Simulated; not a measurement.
These are results of an electronic-structure code, DFT PBE, scalar-relativistic, plane waves, PAW, not measurements. Settings: cutoff 420 eV, Γ-centred meshes spaced at most about 0.3 Å⁻¹, and about 0.25 Å⁻¹ or finer for metals (2π included), Gaussian smearing. Spin is collinear in cells that carry moments; the others ran without spin or lost their moments.

These are static total energies at zero pressure.

Question: Order these relaxed structures of Al2Ru3 by energy, lowest first, with the energy over the lowest of them.
A.
(no moments)
```cif
data_structure
_symmetry_space_group_name_H-M 'P-6m2'
_symmetry_Int_Tables_number 187
_cell_length_a 4.2401
_cell_length_b 4.2401
_cell_length_c 5.0431
_cell_angle_alpha 90.000
_cell_angle_beta 90.000
_cell_angle_gamma 120.000
_cell_volume 78.52
loop_
_atom_site_label
_atom_site_type_symbol
_atom_site_symmetry_multiplicity
_atom_site_Wyckoff_symbol
_atom_site_fract_x
_atom_site_fract_y
_atom_site_fract_z
_atom_site_occupancy
Al1 Al 1 a 0.00000 0.00000 0.00000 1
Al2 Al 1 d 0.33333 0.66667 0.50000 1
Ru1 Ru 2 i 0.66667 0.33333 0.23450 1
Ru2 Ru 1 b 0.00000 0.00000 0.50000 1
```

B.
(parallel moments up to 0.7 μB)
```cif
data_structure
_symmetry_space_group_name_H-M 'P-4m2'
_symmetry_Int_Tables_number 115
_cell_length_a 2.7661
_cell_length_b 2.7661
_cell_length_c 9.6501
_cell_angle_alpha 90.000
_cell_angle_beta 90.000
_cell_angle_gamma 90.000
_cell_volume 73.84
loop_
_atom_site_label
_atom_site_type_symbol
_atom_site_symmetry_multiplicity
_atom_site_Wyckoff_symbol
_atom_site_fract_x
_atom_site_fract_y
_atom_site_fract_z
_atom_site_occupancy
Al1 Al 2 g 0.50000 0.00000 0.22361 1
Ru1 Ru 2 g 0.50000 0.00000 0.58881 1
Ru2 Ru 1 a 0.00000 0.00000 0.00000 1
```

C.
(no moments)
```cif
data_structure
_symmetry_space_group_name_H-M 'P-3m1'
_symmetry_Int_Tables_number 164
_cell_length_a 4.1055
_cell_length_b 4.1055
_cell_length_c 5.1316
_cell_angle_alpha 90.000
_cell_angle_beta 90.000
_cell_angle_gamma 120.000
_cell_volume 74.91
loop_
_atom_site_label
_atom_site_type_symbol
_atom_site_symmetry_multiplicity
_atom_site_Wyckoff_symbol
_atom_site_fract_x
_atom_site_fract_y
_atom_site_fract_z
_atom_site_occupancy
Al1 Al 2 d 0.66667 0.33333 0.84975 1
Ru1 Ru 2 d 0.66667 0.33333 0.36554 1
Ru2 Ru 1 a 0.00000 0.00000 0.00000 1
```

Answer: B (0 meV/atom), A (62 meV/atom), C (166 meV/atom). Forms: B P-4m2; A P-6m2; C P-3m1. Counting all near atoms (those within 1.25 times the shortest distance at each site; a plus sign parts nearer from farther groups; a slash parts the counts of unlike sites): B has Al 10, Ru 8/12; A has Al 8/3+6, Ru 1+10/5+6; C has Al 11, Ru 8+3/6+6. All come from invented guesses.

The magnetic state reached may not be the lowest. Cells relaxed within their symmetry can be saddle points. Some structure types and database cells were kept out of the candidates from the start, so a known form may be missing.
